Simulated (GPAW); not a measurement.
# NbW (P-6m2) in GPAW: single point with PBE

Aim: the single point of NbW with PBE.

Everything below comes from runs of GPAW 26.7.0. Logs are shortened: lines on timing, memory, paths and dates and some standing lists are left out, and cuts for length are marked. The log counts tension as positive stress, the text compression.

## (1) The structure

Symmetry: P-6m2, No. 187, hexagonal system. Conventional cell: a = 2.801 Å, b = 2.801 Å, c = 3.993 Å, α = 90.00°, β = 90.00°, γ = 120.00°. Nb (site symmetry -6m2) is surrounded by 6 W at 2.57 Å and 6 Nb at 2.80 Å. Around W (site symmetry -6m2) lie 6 Nb at 2.57 Å and 6 W at 2.80 Å.

The cell was built by a generator and needn't be a form met in nature.

## (2) Single point, PBE

run.py reads:

```python
from ase import Atoms
from ase.dft.bandgap import bandgap
from ase.io import write
from ase.units import GPa
from gpaw import GPAW, PW

atoms = Atoms(['Nb', 'W'],
              cell=[[2.8006503063, 0.0, 0.0],
                    [-1.4003251532, 2.4254343124, 0.0],
                    [0.0, 0.0, 3.9932808]],
              scaled_positions=[[0.33333333, 0.66666667, 0.0],
                                [0.6666666633, 0.3333333367, 0.5]],
              pbc=True)

calc = GPAW(mode=PW(500),
            xc='PBE',
            kpts={'size': (9, 9, 6), 'gamma': True},
            occupations={'name': 'fermi-dirac', 'width': 0.05},
            nbands=26,
            maxiter=120,
            txt='gpaw.txt')
atoms.calc = calc
energy = atoms.get_potential_energy()
forces = atoms.get_forces()
stress = atoms.get_stress()
calc.write('gs.gpw')
write('result.traj', atoms)
print(f'Energy: {energy:.6f} eV')
print('Forces (eV/A):')
print(forces.round(4))
print('Stress (GPa):', (stress / GPa).round(3))
print('Fermi level:', round(calc.get_fermi_level(), 4), 'eV')
print(f'Gap: {bandgap(calc)[0]:.4f} eV, direct: {bandgap(calc, direct=True)[0]:.4f} eV')
```

Potentials or basis: GPAW PAW data sets (gpaw-data 1.2.1), pw.

Launch:

```console
$ OMP_NUM_THREADS=1 python run.py
```

gpaw.txt:

```text
__  _  _
 | _ |_)|_||  |
 |__||  | ||/\| - 26.7.0

Input parameters:
  mode=PW(ecut=500.0),
  kpts=MonkhorstPack(size=(9, 9, 6), gamma=True),
  maxiter=120,
  nbands=26,
  occupations=Occupations(name='fermi-dirac', width=0.05),
  xc=XC(name='PBE')

Diagonalizing LCAO Hamiltonian
Converting LCAO to pw mode

          W

        Nb

Atoms  # Å, Bohr magnetons
|   | symbol |         x |        y |        z |    initial magnetic moments |
|---|--------|-----------|----------|----------|-----------------------------|
| 0 |     Nb | -0.000000 | 1.616956 | 0.000000 | ( 0.0000,  0.0000,  0.0000) |
| 1 |      W |  1.400325 | 0.808478 | 1.996640 | ( 0.0000,  0.0000,  0.0000) |

Unit cell  # Å
| periodic |         x |        y |        z |  lengths |     angles |
|----------|-----------|----------|----------|----------|------------|
|      yes |  2.800650 | 0.000000 | 0.000000 | 2.800650 |  90.000000 |
|      yes | -1.400325 | 2.425434 | 0.000000 | 2.800650 |  90.000000 |
|      yes |  0.000000 | 0.000000 | 3.993281 | 3.993281 | 120.000000 |

Number of symmetries: 12
Symmetry operations  # r_c * U_cc + t_c -> r_c
|    | kind |            matrix            |
|----|------|------------------------------|
|  0 |  σ   |  1, 1, 0,  0,-1, 0,  0, 0, 1 |
|  1 |  C2  |  1, 1, 0,  0,-1, 0,  0, 0,-1 |
|  2 |  E   |  1, 0, 0,  0, 1, 0,  0, 0, 1 |
|  3 |  σ   |  1, 0, 0,  0, 1, 0,  0, 0,-1 |
|  4 |  C3  |  0, 1, 0, -1,-1, 0,  0, 0, 1 |
|  5 |  S3  |  0, 1, 0, -1,-1, 0,  0, 0,-1 |
|  6 |  σ   |  0,-1, 0, -1, 0, 0,  0, 0, 1 |
|  7 |  C2  |  0,-1, 0, -1, 0, 0,  0, 0,-1 |
|  8 |  σ   | -1, 0, 0,  1, 1, 0,  0, 0, 1 |
|  9 |  C2  | -1, 0, 0,  1, 1, 0,  0, 0,-1 |
| 10 |  C3  | -1,-1, 0,  1, 0, 0,  0, 0, 1 |
| 11 |  S3  | -1,-1, 0,  1, 0, 0,  0, 0,-1 |

BZ-sampling:
  Number of BZ points: 486
  Number of IBZ points: 48

  Monkhorst-Pack size: [9, 9, 6]
  Monkhorst-Pack shift: [0.0, 0.0, 0.08333333333333333]

K-points  # in reciprocal-cell coordinates
|     |                                coordinates |     weight |
|-----|--------------------------------------------|------------|
|   0 | (  0.00000000,   0.00000000,   0.00000000) | 0.00205761 |
|   1 | (  0.00000000,   0.00000000,   0.16666667) | 0.00411523 |
|   2 | (  0.00000000,   0.00000000,   0.33333333) | 0.00411523 |
|   3 | (  0.00000000,   0.00000000,   0.50000000) | 0.00205761 |
|   4 | (  0.11111111,   0.00000000,   0.00000000) | 0.01234568 |
|   5 | (  0.11111111,   0.00000000,   0.16666667) | 0.02469136 |
|   6 | (  0.11111111,   0.00000000,   0.33333333) | 0.02469136 |
|   7 | (  0.11111111,   0.00000000,   0.50000000) | 0.01234568 |
|   8 | (  0.22222222,  -0.11111111,   0.00000000) | 0.01234568 |
|   9 | (  0.22222222,  -0.11111111,   0.16666667) | 0.02469136 |
| ... |                                            |            |
|  47 | (  0.44444444,   0.44444444,   0.50000000) | 0.01234568 |

Plane wave coefficients: 701
Cutoff: 500.0 eV

Spin-components: 1 (collinear spins)
Bands:           26
Projectors:      12
Spin-degeneracy: 2
Datatype:        complex128

Parallelization:
  kpt:    1
  domain: 1
  band:   1

Density:
  Valence electrons: 27.0
  Components: 1
  Grid points: [15 15 21]
  Charge: 0.0  # |e|

Potential:
  Grid points: [15 15 21]

species:
  Nb:
    name:    Niobium
    Z:       41.0
    valence: 13
    core:    28
    charge:  0.0  # [|e|]
    compensation charges:
      type: gauss
      rc: 0.40  # [Å]
      lmax: 2
    cutoffs:
      filter: 2.35  # [Å]
      core: 1.51  # [Å]
    projectors
    | kind |    occ | energy [eV] | rcut [Å] |
    |------|--------|-------------|----------|
    |   4s |  2.000 |     -58.361 |    1.323 |
    |   5s |  1.000 |      -3.980 |    1.323 |
    |   4p |  6.000 |     -34.526 |    1.323 |
    |   5p |  0.000 |      -1.111 |    1.323 |
    |   4d |  4.000 |      -3.041 |    1.244 |
    |    d |        |      24.171 |    1.244 |

    Using partial waves for Nb as LCAO basis

  W:
    name:    Tungsten
    Z:       74.0
    valence: 14
    core:    60
    charge:  0.0  # [|e|]
    compensation charges:
      type: gauss
      rc: 0.40  # [Å]
      lmax: 2
    cutoffs:
      filter: 2.36  # [Å]
      core: 3.02  # [Å]
    projectors
    | kind |    occ | energy [eV] | rcut [Å] |
    |------|--------|-------------|----------|
    |   5s |  2.000 |     -78.830 |    1.344 |
    |   6s |  2.000 |      -5.697 |    1.344 |
    |   5p |  6.000 |     -43.233 |    1.355 |
    |   6p |  0.000 |      -1.367 |    1.355 |
    |   5d |  4.000 |      -4.494 |    1.228 |
    |    d |        |      22.717 |    1.228 |

    Using partial waves for W as LCAO basis

Reference energy: -542677.819444  # eV

eigensolver:
  PPCG
  Converge bands: occupied
  niter=2

density mixing:
  MSR1-Mixer
  Pratt-step length: 0.05
  Maximum mixing coefficient: 0.75
  Old densities: 10
  SVD Regularization: 0.005
  Good broyden scale: 1.0
  Trust region scale: 1.0
  Backstep threshold: 4.0
  History deletion threshold: 6.0
  Fourier metric: weight=20.0, sigma=0.015

occupation numbers:
  Fermi-Dirac:
    width: 0.0500  # eV

poisson solver:
  ecut: 4000.0  # eV

xc functional:
  name: PBE with 2 nearest neighbor stencil

convergence criteria:
- Maximum [total energy] change in last 3 cyles: 0.0005 eV / valence electron
- Maximum integral of absolute [dens]ity change: 0.0001 electrons / valence electron
- Maximum integral of absolute [eigenst]ate change: 4e-08 eV^2 / valence electron
maximum number of iterations: 120

SCF iterations
|iter     | |      energy | eigst |  dens |
|---------|-|-------------|-------|-------|
|iter:   1| |  -20.019036 | +0.12 |       |
|iter:   2| |  -19.729853 | -2.60 | -1.17 |
|iter:   3| |  -19.204557 | -2.11 | -1.24 |
|iter:   4| |  -19.124443 | -2.38 | -1.58 |
|iter:   5| |  -19.127878 | -3.99 | -2.22 |
|iter:   6| |  -19.129456c| -4.47 | -2.52 |
|iter:   7| |  -19.129470c| -5.82 | -3.31 |
|iter:   8| |  -19.129476c| -7.18 | -3.95 |
|iter:   9| |  -19.129476c| -8.32c| -4.59c|

Converged in 9 steps
Energy contributions relative to reference atoms: (reference = -542677.819444)

Energy contributions:
  Kinetic:          62.949693
  Coulomb:         -55.990931
  Zero:             -0.210814
  External:          0.000000
  Xc:              -25.871604
  Entropy:          -0.011640
  Spinorbit:         0.000000
  ----------------------------
  Free energy:     -19.135296
  Extrapolated:    -19.129476

dipole moment: (0.287774, -0.166143, -14.548529)  # |e|*Ang

Fermi level: 16.666
Eigenvalues  # (at kpt = [0.000, 0.000, 0.000])
| band index |      eig [eV] | occ [0-2] |
|------------|---------------|-----------|
|          0 |       -56.304 |     2.000 |
|        ... |               |           |
|          4 |       -20.446 |     2.000 |
|          5 |       -13.493 |     2.000 |
|          6 |       -12.895 |     2.000 |
|          7 |       -12.895 |     2.000 |
|          8 |         8.170 |     2.000 |
|          9 |        10.699 |     2.000 |
[... 8 lines left out ...]
|         18 |        21.997 |     0.000 |
|         19 |        21.997 |     0.000 |
|        ... |               |           |
|         25 |        40.366 |     0.000 |

No gap
No difference between direct/indirect transitions

Forces  # eV/Ang
|        x |        y |       z |
|----------|----------|---------|
| -0.00000 |  0.00000 | 0.00000 |  # Nb   0
| -0.00000 | -0.00000 | 0.00000 |  # W    1

Stress tensor  # eV/Ang^3
|         x |         y |         z |
|-----------|-----------|-----------|
| -0.506215 | -0.000000 |  0.000000 |
| -0.000000 | -0.506215 |  0.000000 |
|  0.000000 |  0.000000 | -0.585555 |

# Writing to gs.gpw (mode='')
```

stdout:

```text
Energy: -19.129476 eV
Forces (eV/A):
[[-0.  0.  0.]
 [-0. -0.  0.]]
Stress (GPa): [-81.105 -81.105 -93.816   0.      0.     -0.   ]
Fermi level: 16.666 eV
Gap: 0.0000 eV, direct: 0.0000 eV
```

It took 15 s on 1 thread of Arm Neoverse V2, shared host; peak memory 0.15 GiB.

What came out:

```
Free energy            : -19.1353 eV
Pressure               : 85.3 GPa
Band gap on the k mesh : none (metal or under the smearing width)
```

Stress tensor (GPa, compression positive):
```
81.10  0.00  0.00
 0.00 81.10  0.00
 0.00  0.00 93.82
```

Caveat: the cutoff is short for stress and forces, so pressures can be off by a GPa or more; the pressure on the cell as given is tens of GPa. Spin-orbit coupling is left out, which matters for the levels of W.
